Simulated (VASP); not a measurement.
# BaTiO₃: DFT settings for training a machine-learned force field, 6 variants

BaTiO₃, Pm-3m (no. 221), 20 atoms in the cell. PBE, machine-learned force field (training under varied DFT settings); PAW potentials Ba_sv, Ti, O (PBE set).

| k mesh | DFT setting moved | Force error on the training data (meV/Å) | Energy error on the training data (meV/atom) | Change of the training forces when computed anew to a tighter threshold (meV/Å) | MD steps with a DFT calculation | MD steps |
|---|---|---|---|---|---|---|
| 2 × 2 × 2 | as recommended | 18.7 | 0.304 | 1.42 | 66 | 2000 |
| 1 × 1 × 1 | Gamma point alone | 80.9 | 2.414 | 1.63 | 90 | 2000 |
| 2 × 2 × 2 | wider smearing | 19.2 | 0.350 | 1.03 | 64 | 2000 |
| 2 × 2 × 2 | narrow smearing | 19.4 | 0.368 | 1.34 | 64 | 2000 |
| 2 × 2 × 2 | loose EDIFF | 25.8 | 0.425 | 6.42 | 37 | 2000 |
| 2 × 2 × 2 | no real-space projectors, PREC=Accurate | 17.6 | 0.344 | 0.21 | 82 | 2000 |

Limits: Each row's error is against its own DFT data and its own structures: it shows how well they can be learned, not how right they are.

## Input of the first row

INCAR.step1:
```
  ALGO = Normal
  EDIFF = 1E-6
  ENCUT = 520
  GGA = PE
  IBRION = 0
  ISIF = 2
  ISMEAR = 0
  ISYM = 0
  KPAR = 4
  LANGEVIN_GAMMA = 10 10 10
  LASPH = T
  LCHARG = F
  LREAL = Auto
  LWAVE = F
  MDALGO = 3
  ML_LMLFF = T
  ML_MB = 1200
  ML_MCONF = 600
  ML_MODE = train
  NCORE = 2
  NELM = 80
  NELMIN = 4
  NSW = 2000
  NWRITE = 0
  POTIM = 1.5
  PREC = Normal
  RANDOM_SEED = 125514 0 0
  SIGMA = 0.05
  TEBEG = 350
  TEEND = 700
```

INCAR.step2:
```
  LCHARG = F
  LWAVE = F
  ML_LMLFF = T
  ML_MODE = refit
```

INCAR.step3:
```
  ALGO = Normal
  EDIFF = 1E-7
  ENCUT = 520
  GGA = PE
  IBRION = 11
  ISIF = 2
  ISMEAR = 0
  ISYM = 0
  KPAR = 4
  LASPH = T
  LCHARG = F
  LREAL = Auto
  LWAVE = F
  NCORE = 2
  NELM = 80
  NELMIN = 4
  NSW = 5
  PREC = Normal
  SIGMA = 0.05
```

KPOINTS.step1:
```
k-points
0
Monkhorst-Pack
  2 2 2
```

KPOINTS.step2:
```
k-points
0
Gamma
  1 1 1
```

POSCAR.fr:
```
  0.546377482503    0.514131550154    0.520808619009
  0.992117948608    0.000380775906    0.487820902307
  0.006556406883    0.482173960672    0.974485374842
  0.518278509160    0.020217832439    0.005001343551
  0.038520894741    0.001061043862    0.020032504835
  0.509580626017    0.493472871509    0.990554503812
  0.493982036757    0.970864190064    0.490193286953
  0.026224462322    0.512283798254    0.510315221730
  0.270977993588    0.279614843293    0.030123372035
  0.767408689077    0.743608368304    0.025132173184
  0.771504204481    0.274825887510    0.521484430584
  0.253875915679    0.756295260660    0.508059107948
  0.274643666354    0.018287436428    0.281531284193
  0.747749867411    0.484531966313    0.247907863267
  0.751779237517    0.992426982995    0.749874048341
  0.273168995735    0.516486879724    0.753928408904
  0.038290680027    0.265059732169    0.270904914030
  0.517501951019    0.748962681043    0.268570089695
  0.514897353970    0.260433597343    0.774394055873
  0.031472948415    0.759724324966    0.782601827487

  0.519294297656    0.466757773592    0.546526429133
  0.993275783782    0.956823907832    0.524171557242
  0.039153061096    0.466208409106    0.031489385500
  0.513862376246    0.963439073239    0.036194397483
  0.031180890821    0.982023446890    0.054635754818
  0.519738289246    0.462131056285    0.036031536116
  0.537258589283    0.978014214319    0.544650018466
  0.032796157346    0.497123036356    0.552297944047
  0.254028861759    0.169474522112    0.997994689502
  0.774745304032    0.726067396250    0.040475928967
  0.758229384567    0.215357006723    0.515685183489
  0.265681598213    0.730395074974    0.544799208265
  0.263324802272    0.954113201030    0.264863360478
  0.757968753848    0.479366662168    0.277074852611
  0.769305975479    0.953660627356    0.760197474754
  0.260391257621    0.448863669301    0.770341652000
  0.039439764626    0.223636287208    0.298122893876
  0.536715247435    0.722414992145    0.280017510395
  0.530851503993    0.222205535056    0.776068300690
  0.999322627399    0.695699948224    0.774596412245

  0.516526230371    0.464199584258    0.543076574083
  0.010231531692    0.948515114270    0.498442559489
  0.012265166590    0.444352224401    0.021646304308
  0.546345421291    0.980977361195    0.046297534534
  0.018586127008    0.950254960891    0.036609931658
  0.494268886592    0.434275072187    0.017926691825
  0.496121115319    0.928340948992    0.528005466569
  0.986349132976    0.432244679003    0.505697038258
  0.283034171217    0.192372067566    0.037389413955
  0.759177278449    0.698581407313    0.002276585976
  0.749429332414    0.199331465349    0.480294936156
  0.255589346930    0.690665341515    0.516334310338
  0.248910945638    0.925490964228    0.256266386384
  0.782863556703    0.461170932798    0.271430514428
  0.765436239907    0.969706329137    0.743359475008
  0.277965457506    0.452061952900    0.789759022755
  0.018272196735    0.182658590186    0.263024587500
  0.524317265291    0.690816908485    0.280527792725
  0.521009211536    0.197284871573    0.755865473003
  0.974107219277    0.693795014195    0.725735341884

  0.484879982043    0.311844595651    0.536966262133
  0.980290377146    0.798298284708    0.487827346266
  0.941403801068    0.316661214603    0.011268938808
  0.486789396545    0.809922495108    0.029029743850
  0.975428248448    0.823534714097    0.016971562928
  0.441628781602    0.316407276732    0.033836728968
  0.483921108546    0.809997032100    0.520168047807
  0.973016446208    0.319349154694    0.518900201561
  0.224523106854    0.037263543479    0.025405259903
  0.722032380908    0.545164670719    0.030600945466
  0.760084807696    0.036104357293    0.545009182297
  0.233398597248    0.535381776535    0.523852206586
  0.242735069737    0.801646472145    0.284382604073
  0.719837502454    0.318181724910    0.315809242925
  0.749345840878    0.803910297155    0.769373989637
  0.233322983095    0.309967576049    0.786524800031
  0.963957608495    0.021687317547    0.268035559341
  0.418602814919    0.506869744582    0.261730253113
  0.499831745712    0.046438421114    0.782418816530
  0.996762021553    0.550069918378    0.790780663414
```

POSCAR.step1:
```
BaTiO3
1.0
   -4.006000000000      4.006000000000      4.006000000000
    4.006000000000     -4.006000000000      4.006000000000
    4.006000000000      4.006000000000     -4.006000000000
Ba Ti O
4 4 12
Direct
    0.488222261974      0.492134600245      0.484076706783
    0.009329153259      0.003970182007      0.511656203973
   -0.000269854603      0.501468535573     -0.010015684043
    0.492806590952      0.003006398245      0.014285210825
    0.013501509207     -0.005656885409      0.004805945209
    0.490662090617      0.478317317904     -0.013598335262
    0.491003600637     -0.010054429349      0.491632846350
   -0.004886549401      0.499730009079      0.503671686209
    0.243910373956      0.240763463219      0.009282275090
    0.741358692604      0.746780688833     -0.009267180348
    0.749871228055      0.240060126152      0.490498789171
    0.239185345714      0.744753908526      0.489873208267
    0.241534525609     -0.006489339760      0.231678449966
    0.764130432529      0.497058694843      0.250456411607
    0.743787410698     -0.023211682377      0.737076726238
    0.235435862738      0.485356670733      0.750574307634
    0.005288645785      0.255456150834      0.246336401234
    0.497297072902      0.732922469513      0.246679444008
    0.504555103249      0.258368250596      0.741224932143
    0.023017839855      0.759062377525      0.772465893180
```

POSCAR.step2:
```
BaTiO3
1.0
   -4.0060000000      4.0060000000      4.0060000000
    4.0060000000     -4.0060000000      4.0060000000
    4.0060000000      4.0060000000     -4.0060000000
Ba Ti O
4 4 12
Direct
    0.5000000000      0.5000000000      0.5000000000
    0.0000000000      0.0000000000      0.5000000000
    0.0000000000      0.5000000000      0.0000000000
    0.5000000000      0.0000000000      0.0000000000
    0.0000000000      0.0000000000      0.0000000000
    0.5000000000      0.5000000000      0.0000000000
    0.5000000000      0.0000000000      0.5000000000
    0.0000000000      0.5000000000      0.5000000000
    0.2500000000      0.2500000000      0.0000000000
    0.7500000000      0.7500000000      0.0000000000
    0.7500000000      0.2500000000      0.5000000000
    0.2500000000      0.7500000000      0.5000000000
    0.2500000000      0.0000000000      0.2500000000
    0.7500000000      0.5000000000      0.2500000000
    0.7500000000      0.0000000000      0.7500000000
    0.2500000000      0.5000000000      0.7500000000
    0.0000000000      0.2500000000      0.2500000000
    0.5000000000      0.7500000000      0.2500000000
    0.5000000000      0.2500000000      0.7500000000
    0.0000000000      0.7500000000      0.7500000000
```

POSCAR.step3:
```
BaTiO3
1.0
   -4.006000000000      4.006000000000      4.006000000000
    4.006000000000     -4.006000000000      4.006000000000
    4.006000000000      4.006000000000     -4.006000000000
Ba Ti O
4 4 12
Direct
    0.488735632945      0.491873304969      0.482878730271
    0.009660567951      0.002592481993      0.510706468484
    0.000035964483      0.501894512167      0.991696380499
    0.493846293101      0.003530246026      0.014897826089
    0.014228844577      0.995098630047      0.006162935521
    0.492937963251      0.477668901596      0.989079268534
    0.493443222816      0.991510679325      0.493335067868
    0.997593682359      0.500199268208      0.505312542567
    0.246219031754      0.242127735869      0.008020112363
    0.739837362818      0.742943965810      0.996241354256
    0.751508292417      0.236444105498      0.491631581841
    0.242946278683      0.746051873876      0.494876702939
    0.243407695816      0.995599344140      0.234267728155
    0.765557130914      0.502099071452      0.254909786740
    0.751458615185      0.982533055581      0.740497478570
    0.235736110722      0.483943669987      0.750419847096
    0.001332317681      0.250320386511      0.243368204353
    0.499191058730      0.736302612411      0.251072809368
    0.509316074420      0.261723829794      0.746211501078
    0.027438316076      0.763255955523      0.781624614886
```

Commands (each step's output is kept before the next begins):
```
cat potpaw_PBE.64/Ba_sv/POTCAR potpaw_PBE.64/Ti/POTCAR potpaw_PBE.64/O/POTCAR > POTCAR
# POSCAR: the crystal's sites, moved at random by about 0.06 A along each axis
cp INCAR.step1 INCAR
cp KPOINTS.step1 KPOINTS
cp POSCAR.step1 POSCAR
mpirun -np 8 vasp_std > vasp.out
cp ML_ABN ../ML_AB.mesh
cp ML_ABN ML_AB
cp INCAR.step2 INCAR
cp KPOINTS.step2 KPOINTS
cp POSCAR.step2 POSCAR
mpirun -np 8 vasp_gam > vasp.out
# POSCAR.fr: 4 further structures after the one in POSCAR, taken evenly from ML_AB
cp INCAR.step3 INCAR
cp KPOINTS.step1 KPOINTS
cp POSCAR.step3 POSCAR
mpirun -np 8 vasp_std < POSCAR.fr > vasp.out
```

Changes of the last row against the first:
```
(steps 1 and 3)
- PREC = Normal
- LREAL = Auto
+ PREC = Accurate
+ LREAL = False
```

VASP 6.6.1 took 1671 s on 8 cores (Intel Xeon Platinum 8488C (Sapphire Rapids)), a shared host.
